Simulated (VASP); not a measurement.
# Ti2C (R-3m) in VASP: notebook

Runs on Ti2C. Level: PBE. Tasks: relaxation of cell and atoms.

Program: VASP 6.6.1. These are calculated values, not measurements. Logs are shortened: lines on timing, memory, paths and dates and some standing lists are left out, and cuts for length are marked.

**1. The structure**

Symmetry: R-3m, No. 166, trigonal system. The conventional cell has a = 4.539 Å, b = 4.539 Å, c = 14.656 Å, α = 90.00°, β = 90.00°, γ = 120.00°. Ti (site symmetry 2/m) has 4 Ti at 2.27 Å as nearest neighbours. Ti (site symmetry -3m) has 6 C at 2.67 Å and 6 Ti at 2.77 Å as nearest neighbours. C (site symmetry 3m) is surrounded by 9 Ti at 2.67 to 2.97 Å and 3 C at 2.82 Å.

The cell was built by a generator and needn't be a form met in nature.

**2. Relaxation of cell and atoms, PBE**

Input file INCAR:

```
ALGO     = Fast           # electronic algorithm
EDIFF    = 1E-4           # SCF threshold, eV
EDIFFG   = -0.08          # ionic threshold
ENCUT    = 520            # plane-wave cutoff, eV
GGA      = PE             # functional
IBRION   = 2              # ionic algorithm
ISIF     = 3              # what is computed and relaxed
ISMEAR   = 0              # smearing method
KPAR     = 2            
LASPH    = True           # aspherical terms in the spheres
LCHARG   = False          # write CHGCAR
LREAL    = False          # projectors in reciprocal space
LWAVE    = False          # write WAVECAR
NELM     = 60             # most SCF steps
NSW      = 24             # ionic steps
PREC     = Normal         # precision mode
SIGMA    = 0.15           # smearing width, eV
```

Input file KPOINTS:

```
k-points
0
Gamma
  5 5 5
```

Input file POSCAR:

```
Ti2C
1.0
    2.2696122300      1.3103612300      4.8853914800
   -2.2696122300      1.3103612300      4.8853914800
    0.0000000000     -2.6207224600      4.8853914800
Ti C
4 2
Direct
    0.5000000000      0.5000000000      0.0000000000
    0.0000000000      0.5000000000      0.5000000000
    0.5000000000      0.0000000000      0.5000000000
    0.5000000000      0.5000000000      0.5000000000
    0.1309927000      0.1309927000      0.1309927000
    0.8690073000      0.8690073000      0.8690073000
```

Potentials or basis: VASP PAW PBE potentials, release 64 (Ti_sv, C).

On the command line:

```bash
cat potpaw_PBE.64/Ti_sv/POTCAR potpaw_PBE.64/C/POTCAR > POTCAR
mpirun -np 2 vasp_std > vasp.out
```

OUTCAR:

```text
EDIFF = 1E-4
   EDIFFG = -0.08
   ENCUT = 520
   GGA = PE
   IBRION = 2
   ISIF = 3
   ISMEAR = 0
   LASPH = True
   LREAL = False
   NELM = 60
   NSW = 24
   PREC = Normal

 ion  position               nearest neighbor table
   1  0.500  0.500  0.000-   2 2.27   3 2.27   3 2.27   2 2.27   4 2.77   4 2.77
   2  0.000  0.500  0.500-   1 2.27   1 2.27   3 2.27   3 2.27   4 2.77   4 2.77
   3  0.500  0.000  0.500-   1 2.27   1 2.27   2 2.27   2 2.27   4 2.77   4 2.77
   4  0.500  0.500  0.500-   1 2.77   1 2.77   3 2.77   2 2.77   3 2.77   2 2.77
   5  0.131  0.131  0.131-
   6  0.869  0.869  0.869-

  LATTYP: Found a trigonal (rhomboedric) cell.
 ALAT       =     5.5439368810
 COS(alpha) =     0.6648055905

  Lattice vectors:

 A1 = (   2.2696122300,   1.3103612300,   4.8853914800)
 A2 = (  -2.2696122300,   1.3103612300,   4.8853914800)
 A3 = (   0.0000000000,  -2.6207224600,   4.8853914800)

Analysis of symmetry for initial positions (statically):
=====================================================================
 Subroutine PRICEL returns:
 Original cell was already a primitive cell.

 Routine SETGRP: Setting up the symmetry group for a
 trigonal (rhombohedral) supercell.

 Subroutine GETGRP returns: Found 12 space group operations
 (whereof 12 operations were pure point group operations)
 out of a pool of 12 trial point group operations.

The static configuration has the point symmetry D_3d.

Analysis of symmetry for dynamics (positions and initial velocities):
=====================================================================
 Subroutine PRICEL returns:
 Original cell was already a primitive cell.

 Routine SETGRP: Setting up the symmetry group for a
 trigonal (rhombohedral) supercell.

 Subroutine GETGRP returns: Found 12 space group operations
 (whereof 12 operations were pure point group operations)
 out of a pool of 12 trial point group operations.

The dynamic configuration has the point symmetry D_3d.

 Subroutine INISYM returns: Found 12 space group operations
 (whereof 12 operations are pure point group operations),
 and found     1 'primitive' translations

----------------------------------------------------------------------------------------

                                     Primitive cell

  volume of cell :      87.1753

  direct lattice vectors                    reciprocal lattice vectors
     2.269612230  1.310361230  4.885391480     0.220301950  0.127191390  0.068230629
    -2.269612230  1.310361230  4.885391480    -0.220301950  0.127191390  0.068230629
     0.000000000 -2.620722460  4.885391480     0.000000000 -0.254382781  0.068230629

  length of vectors
     5.543936881  5.543936881  5.543936880     0.263374292  0.263374292  0.263374292

  position of ions in fractional coordinates (direct lattice)
     0.500000000  0.500000000  0.000000000
     1.000000000  0.500000000  0.500000000
     0.500000000  1.000000000  0.500000000
     0.500000000  0.500000000  0.500000000
     0.130992700  0.130992700  0.130992700
     0.869007300  0.869007300  0.869007300

  ion indices of the primitive-cell ions
   primitive index   ion index
                 1           1
                 2           2
                 3           3
                 4           4
                 5           5
                 6           6

----------------------------------------------------------------------------------------

 KPOINTS: k-points

Automatic generation of k-mesh.
 Grid dimensions read from file:
 generate k-points for:    5    5    5

 Generating k-lattice:

  Cartesian coordinates                     Fractional coordinates (reciprocal lattice)
     0.044060390  0.025438278  0.013646126     0.200000000  0.000000000 -0.000000000
    -0.044060390  0.025438278  0.013646126     0.000000000  0.200000000 -0.000000000
     0.000000000 -0.050876556  0.013646126    -0.000000000 -0.000000000  0.200000000

  Length of vectors
     0.052674858  0.052674858  0.052674858

  Shift w.r.t. Gamma in fractional coordinates (k-lattice)
     0.000000000  0.000000000  0.000000000

 Subroutine IBZKPT returns following result:
 ===========================================

 Found     19 irreducible k-points:

 Following reciprocal coordinates:
            Coordinates               Weight
  0.000000  0.000000  0.000000      1.000000
  0.200000 -0.000000 -0.000000      6.000000
  0.400000 -0.000000 -0.000000      6.000000
  0.200000  0.200000 -0.000000      6.000000
  0.400000  0.200000 -0.000000     12.000000
 -0.400000  0.200000  0.000000     12.000000
[... 11 lines left out ...]
  0.400000  0.400000  0.400000      2.000000
 -0.400000  0.400000  0.400000      6.000000
   k-points           NKPTS =     19   k-points in BZ     NKDIM =     19   number of bands    NBANDS=     33
   number of dos      NEDOS =    301   number of ions     NIONS =      6
   total plane-waves  NPLWV =  32768
   dimension x,y,z NGX =    32 NGY =   32 NGZ =   32
   dimension x,y,z NGXF=    64 NGYF=   64 NGZF=   64
   ions per type =               4   2
   NGX,Y,Z   is equivalent  to a cutoff of   9.60,  9.60,  9.60 a.u.
   NGXF,Y,Z  is equivalent  to a cutoff of  19.19, 19.19, 19.19 a.u.
 SYSTEM =  unknown system
   PREC   = normal    normal or accurate (medium, high low for compatibility)
   ISTART =      0    job   : 0-new  1-cont  2-samecut
   ICHARG =      2    charge: 1-file 2-atom 10-const
   ISPIN  =      1    spin polarized calculation?
   LNONCOLLINEAR =      F non collinear calculations
   LSORBIT =      F    spin-orbit coupling
   LASPH  =      T    aspherical Exc in radial PAW
   ENCUT  =  520.0 eV  38.22 Ry    6.18 a.u.  10.31 10.31 10.31*2*pi/ulx,y,z
   NELM   =     60;   NELMIN=  2; NELMDL= -5     # of ELM steps
   EDIFF  = 0.1E-03   stopping-criterion for ELM
   LREAL  =      F    real-space projection
   EDIFFG = -.8E-01   stopping-criterion for IOM
   NSW    =     24    number of steps for IOM
   IBRION =      2    ionic relax: 0-MD 1-quasi-New 2-CG
   NFREE  =      1    steps in history (QN), initial steepest desc. (CG)
   ISIF   =      3    stress and relaxation
   ISYM   =      2    0-nonsym 1-usesym 2-fastsym
   POTIM  = 0.5000    time-step for ionic-motion
   TEBEG  =    0.0;   TEEND  =   0.0 temperature during run
   PSTRESS=    0.0 pullay stress
   NELECT =      56.0000    total number of electrons
   NUPDOWN=      -1.0000    fix difference up-down
   EMIN   =  10.00;   EMAX   =-10.00  energy-range for DOS
   EFERMI =   0.00;   METHOD = LEGACY
   ISMEAR =     0;   SIGMA  =   0.15  broadening in eV -4-tet -1-fermi 0-gaus
   EFERMI_NEDOS =   21; number of points for ismear=-14 and -15
   IALGO  =     68    algorithm
   IMIX   =      4    mixing-type and parameters
     AMIX     =   0.40;   BMIX     =  1.00
     AMIX_MAG =   1.60;   BMIX_MAG =  1.00
  volume/ion in A,a.u.               =      14.53        98.05
  Fermi-wavevector in a.u.,A,eV,Ry     =   1.412558  2.669348 27.147992  1.995321
  Thomas-Fermi vector in A             =   2.534295
   LORBIT       =      0    0 simple, 1 ext, 2 COOP (PROOUT), +10 PAW based schemes
   GGA     = PE    functional components
   LHFCALC =     F    Hartree Fock is set to
   AEXX    =    0.0000 exact exchange contribution
   IVDW    =     0    specifies the selected vdW correction
   LEPSILON=     F    determine dielectric tensor
   LRPA    =     F    only Hartree local field effects (RPA)
 conjugate gradient relaxation of ions
 non-spin polarized calculation
 RMM-DIIS sequential band-by-band and
 Gauss-broadening in eV      SIGMA  =   0.15
  energy-cutoff  :      520.00
  volume of cell :       87.18
 maximum number of plane-waves:      2376
   NGX = 21   NGY = 21   NGZ = 21

--------------------------------------- Ionic step        1  -------------------------------------------

 number of electron      55.9999997 magnetization

 Free energy of the ion-electron system (eV)
  ---------------------------------------------------
  ext. energy  EPLUGINS =         0.00000000
  ---------------------------------------------------
  free energy    TOTEN  =       -38.55920400 eV

  energy without entropy =      -38.48273788  energy(sigma->0) =      -38.52097094

------------------------ aborting loop because EDIFF is reached ----------------------------------------

  FORCE on cell =-STRESS in cart. coord.  units (eV):
  Direction    XX          YY          ZZ          XY          YZ          ZX
  --------------------------------------------------------------------------------------
  -------------------------------------------------------------------------------------
  Total        1.4795909      1.4795909     -8.7281453     -0.0000000      0.0000000      0.0000000
  in kB       27.1931115     27.1931114   -160.4128789     -0.0000000      0.0000000      0.0000000
  external PRESSURE =     -35.3422187 kB  Pullay stress =       0.0000000 kB
[... 101 lines left out ...]
  FREE ENERGIE OF THE ION-ELECTRON SYSTEM (eV)
  ---------------------------------------------------
  free  energy   TOTEN  =       -39.9005166174 eV

  energy  without entropy=      -39.8430350336  energy(sigma->0) =      -39.87177583

[... ionic steps 4 to 17 ...]

--------------------------------------- Ionic step       18  -------------------------------------------

 number of electron      55.9999983 magnetization

------------------------ aborting loop because EDIFF is reached ----------------------------------------

  FORCE on cell =-STRESS in cart. coord.  units (eV):
  Direction    XX          YY          ZZ          XY          YZ          ZX
  --------------------------------------------------------------------------------------
  -------------------------------------------------------------------------------------
  Total        0.5596743      0.5596743      1.3393819      0.0000000      0.0000000      0.0000000
  in kB        9.8126258      9.8126258     23.4830396      0.0000000      0.0000000      0.0000000
  external PRESSURE =      14.3694304 kB  Pullay stress =       0.0000000 kB
[... 65 lines left out ...]
  energy  without entropy=      -43.5395549203  energy(sigma->0) =      -43.56095618

--------------------------------------- Ionic step       20  -------------------------------------------

 number of electron      55.9999984 magnetization

 Free energy of the ion-electron system (eV)
  ---------------------------------------------------
  ext. energy  EPLUGINS =         0.00000000
  ---------------------------------------------------
  free energy    TOTEN  =       -43.59009801 eV

  energy without entropy =      -43.54828929  energy(sigma->0) =      -43.56919365

 E-fermi :   6.7828     XC(G=0): -10.7462

 val. band max:        6.7678503340   @ k =  -0.2000   0.4000   0.2000
 cond. band min:       6.8285734923   @ k =  -0.4000  -0.4000   0.2000
 fundamental gap:      0.0607231582
 Fermi energy:         6.7827905899

 k-point     1 :       0.0000    0.0000    0.0000
  band No.  band energies     occupation
      1     -50.5491      2.00000
      2     -49.6989      2.00000
      3     -49.0704      2.00000
      4     -49.0704      2.00000
      5     -27.4795      2.00000
      6     -26.9378      2.00000
[... 706 lines left out ...]
  FREE ENERGIE OF THE ION-ELECTRON SYSTEM (eV)
  ---------------------------------------------------
  free  energy   TOTEN  =       -43.5900980092 eV

  energy  without entropy=      -43.5482892924  energy(sigma->0) =      -43.56919365

 reached required accuracy - stopping structural energy minimisation
```

It took 5.5 min on 2 MPI ranks of AMD EPYC 9R45 (Zen 5), shared host; peak memory 0.19 GiB.

Results:

| Quantity | Value |
| --- | --- |
| Free energy | -43.5901 eV |
| Relaxed volume | 15.40 Å³/atom |
| Relaxed cell | a = 5.590 Å, b = 5.590 Å, c = 5.590 Å, α = 49.36°, β = 49.36°, γ = 49.36° |
| Space group after relaxing (to 0.05 Å) | R-3m (No. 166) |
| Energy gained by relaxing | 838.5 meV/atom |
| Ionic steps | 20 |
| Pressure after relaxing | -0.1 GPa |
| Largest force after relaxing | 0.033 eV/Å |
| Band gap on the k mesh | none (metal or under the smearing width) |

Forces on the atoms (eV/Å):
```
Ti   0.000  0.000  0.000
Ti   0.000  0.000  0.000
Ti   0.000  0.000  0.000
Ti   0.000  0.000  0.000
C    0.000  0.000 -0.033
C    0.000  0.000  0.033
```

Stress tensor (GPa, compression positive):
```
-0.35  0.00  0.00
 0.00 -0.35  0.00
 0.00  0.00  0.53
```

The path:
| step | energy change (eV) | largest force (eV/Å) | pressure (GPa) | volume (Å³) |
| --- | --- | --- | --- | --- |
| 1 | 0.0000 | 1.6542 | -3.53 | 87.18 |
| 2 | -0.8193 | 1.4140 | -3.71 | 83.00 |
| 3 | -1.3413 | 0.6666 | 4.59 | 76.75 |
| 4 | -1.4670 | 0.8013 | -1.13 | 81.29 |
| 5 | -1.4705 | 0.8162 | -1.77 | 82.03 |
| 6 | -1.6322 | 1.1012 | -2.73 | 82.95 |
| 7 | -2.4665 | 2.1399 | -4.73 | 85.73 |
| 8 | -4.5230 | 3.2581 | 2.57 | 91.31 |
| 9 | -3.7237 | 2.8132 | -5.37 | 88.30 |
| 10 | -4.4540 | 1.8946 | -3.24 | 89.88 |
| 11 | -4.6155 | 0.3966 | -1.12 | 90.51 |
| 12 | -4.6269 | 0.6486 | 0.38 | 90.78 |
| 13 | -4.8731 | 1.8560 | -2.66 | 91.08 |
| 14 | -4.8837 | 1.5970 | -2.39 | 91.06 |
| 15 | -4.9172 | 0.3625 | 6.08 | 87.89 |
| 16 | -4.9905 | 0.6127 | 2.23 | 89.31 |
| 17 | -5.0236 | 0.4856 | 1.33 | 91.78 |
| 18 | -5.0250 | 0.2734 | 1.44 | 91.38 |
| 19 | -5.0232 | 0.4355 | -1.17 | 93.90 |
| 20 | -5.0309 | 0.0329 | -0.06 | 92.42 |

Final structure:
```
CELL_PARAMETERS angstrom
2.33414 1.34762 4.89697
-2.33414 1.34762 4.89697
0.00000 -2.69524 4.89697
ATOMIC_POSITIONS crystal
Ti 0.50000 0.50000 0.00000
Ti 0.00000 0.50000 0.50000
Ti 0.50000 0.00000 0.50000
Ti 0.50000 0.50000 0.50000
C 0.04923 0.04923 0.04923
C 0.95077 0.95077 0.95077
```

Caveat: the relaxation stopped at a loose force limit of 0.08 eV/Å, so its end isn't a converged minimum.

**3. Relaxation of cell and atoms, PBE**

This run uses another cell than the first one, of 12.09 Å³/atom, 0.832 times its volume.

INCAR is that of step 2.

Input file KPOINTS:

```
k-points
0
Gamma
  4 3 6
```

Input file POSCAR:

```
Ti2C
1.0
    4.9325007300      0.0000000000      0.0000000000
    0.0000000000      5.5437931900      0.0000000000
    0.0000000000      0.0000000000      2.6526079400
Ti C
4 2
Direct
    0.1825197500      0.3584227900      0.0000000000
    0.8174802500      0.6415772100      0.0000000000
    0.6825197500      0.1415772100      0.5000000000
    0.3174802500      0.8584227900      0.5000000000
    0.0000000000      0.0000000000      0.0000000000
    0.5000000000      0.5000000000      0.5000000000
```

Potentials or basis: VASP PAW PBE potentials, release 64 (Ti_sv, C).

On the command line:

```bash
cat potpaw_PBE.64/Ti_sv/POTCAR potpaw_PBE.64/C/POTCAR > POTCAR
mpirun -np 2 vasp_std > vasp.out
```

Wall time 3.9 min (2 MPI ranks of AMD EPYC 9R45 (Zen 5), shared host); peak memory 0.15 GiB.

It converged, with:

| Property | Result |
| --- | --- |
| Free energy | -53.6411 eV |
| Relaxed volume | 13.20 Å³/atom |
| Relaxed cell | a = 5.032 Å, b = 5.029 Å, c = 3.129 Å, α = 90.00°, β = 90.00°, γ = 90.00° |
| Space group after relaxing (to 0.05 Å) | P4_2/mnm (No. 136) |
| Energy gained by relaxing | 557.7 meV/atom |
| Ionic steps | 22 |
| Pressure after relaxing | 0.5 GPa |
| Largest force after relaxing | 0.028 eV/Å |
| Band gap on the k mesh | none (metal or under the smearing width) |

Forces on the atoms (eV/Å):
```
Ti   0.025  0.012  0.000
Ti  -0.025 -0.012  0.000
Ti   0.025 -0.012  0.000
Ti  -0.025  0.012  0.000
C    0.000  0.000  0.000
C    0.000  0.000  0.000
```

Stress tensor (GPa, compression positive):
```
0.69 0.00 0.00
0.00 0.25 0.00
0.00 0.00 0.59
```

The path:
```csv
step,energy change (eV),largest force (eV/Å),pressure (GPa),volume (Å³)
1,0.0000,2.7444,5.62,72.53
2,-1.9123,1.8672,-1.63,76.80
3,-2.6757,0.9642,-10.55,83.57
4,-2.7685,1.2804,-8.65,81.67
5,-2.9286,0.6846,14.76,73.40
6,-3.1091,0.4404,3.54,76.66
7,-3.1930,0.4101,-0.16,78.79
8,-3.1986,0.2952,0.48,78.34
9,-3.1988,0.3145,0.32,78.38
10,-3.2142,0.2018,-0.78,78.95
11,-3.2165,0.2138,-1.56,79.24
12,-3.2274,0.2184,-0.78,78.91
13,-3.2414,0.3000,1.81,77.91
14,-3.2505,0.2937,1.76,78.01
15,-3.2740,0.3030,1.42,78.32
16,-3.3022,0.3125,0.44,78.92
17,-3.3039,0.3119,0.04,79.20
18,-3.3204,0.1809,-0.57,79.45
19,-3.3311,0.0290,-1.38,79.85
20,-3.3424,0.0751,0.04,79.19
21,-3.3433,0.0926,0.80,78.91
22,-3.3459,0.0281,0.51,79.19
```

Final structure:
```xyz
6
Lattice="5.0318 0.0000 0.0000 0.0000 5.0292 0.0000 0.0000 0.0000 3.1292" Properties=species:S:1:pos:R:3 pbc="T T T"
Ti    1.5061    1.5024    0.0000
Ti    3.5258    3.5268    0.0000
Ti    4.0220    1.0122    1.5646
Ti    1.0099    4.0170    1.5646
C     0.0000    0.0000    0.0000
C     2.5159    2.5146    1.5646
```

Levels at points of the mesh, in eV from the Fermi level:
| k point | band 26 | band 27 | band 28 | band 29 | band 30 | band 31 |
| --- | --- | --- | --- | --- | --- | --- |
| (0.00, 0.00, 0.00) | -0.86 | -0.07 | 0.80 | 0.90 | 1.19 | 1.20 |
| (0.50, 0.00, 0.00) | -1.22 | -0.20 | -0.20 | 1.34 | 1.34 | 1.69 |
| (0.00, 0.00, 0.50) | -0.72 | -0.66 | -0.66 | -0.59 | -0.59 | 2.36 |
| (0.50, 0.00, 0.50) | -1.00 | -0.69 | -0.69 | -0.12 | -0.12 | 2.15 |

Caveat: the k mesh is coarse (spacing up to 0.39 Å⁻¹), so the values aren't converged; the relaxation stopped at a loose force limit of 0.08 eV/Å, so its end isn't a converged minimum.
